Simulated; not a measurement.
Two free-standing sheets computed with an electronic-structure code: KH (honeycomb monolayer, relaxed with r2SCAN, a = 4.477 Å); SrBr2 (2H monolayer, relaxed with r2SCAN, a = 4.345 Å). Levels count from the vacuum; they are Kohn-Sham or hybrid levels of free sheets, without interface dipoles, strain from stacking or quasiparticle shifts. Computed values alone, no measurements; non-magnetic cells, some hypothetical.

```
 level  KH valence top (eV)  KH conduction bottom (eV)  SrBr2 valence top (eV)  SrBr2 conduction bottom (eV)
   PBE                -3.84                      -0.84                   -7.59                         -3.15
r2SCAN                -4.02                      -0.45                   -7.97                         -3.12
 HSE06                -4.49                      -0.70                   -8.45                         -2.87
  PBE0                -4.88                      -0.45                   -8.84                         -2.55
```

Task: Work out the band offsets of the pair with HSE06.

Result: Valence offset: -4.49 − (-8.45) = 3.96 eV, with KH on top. Conduction offset: |-0.70 − (-2.87)| = 2.17 eV, with SrBr2 lower.

Task: Which type of alignment is that, and where do carriers collect?

Result: Type II: holes collect in KH and electrons in SrBr2, across an interlayer gap of -2.87 − (-4.49) = 1.62 eV. All levels in the table give this type.

Task: What is the lattice mismatch?

Result: (4.345 − 4.477)/4.477 = -2.9 %, so a stack forms a moiré pattern or strains both layers.

Task: Do the edges of KH straddle the water redox levels at pH 0, −4.44 and −5.67 eV?

Result: The conduction bottom, -0.70 eV, lies 3.74 eV above H⁺/H₂, and the valence top, -4.49 eV, 1.18 eV above O₂/H₂O: no.

The runs are scalar-relativistic, without spin-orbit coupling.

Where an edge lies off the special points, it is a point of the mesh or the k point where a search put PBE's edge or least direct gap, reused for the other functionals, whose own edges may lie a little apart; PBE's own value is read along its path and can be a few hundredths of an eV high.

The meshes of the hybrids are coarse, so their gaps aren't converged to the digits shown.

Wall time of the runs with 2 to 3 atoms in the input: PBE band structure (2 runs), 3 to 13 s each on 2 threads; r2SCAN relaxation (2 runs), 7 to 18 s each on one NVIDIA H100 GPU, with 2 threads; r2SCAN single point (2 runs), 5.9 to 21 s each on 2 threads; PBE relaxation (2 runs), 16 to 32 s each on one NVIDIA H100 GPU, with 2 threads; HSE06 single point (2 runs), 19 to 38 s each on one NVIDIA H100 GPU, with 2 threads; PBE0 single point (2 runs), 26 to 34 s each on one NVIDIA H100 GPU, with 2 threads. They ran on 2 threads of AMD EPYC 7R13 (Zen 3), plus one NVIDIA H100 GPU for 8 of the runs. Each time covers all that its run computed. The hosts were shared, and the program was a development build.
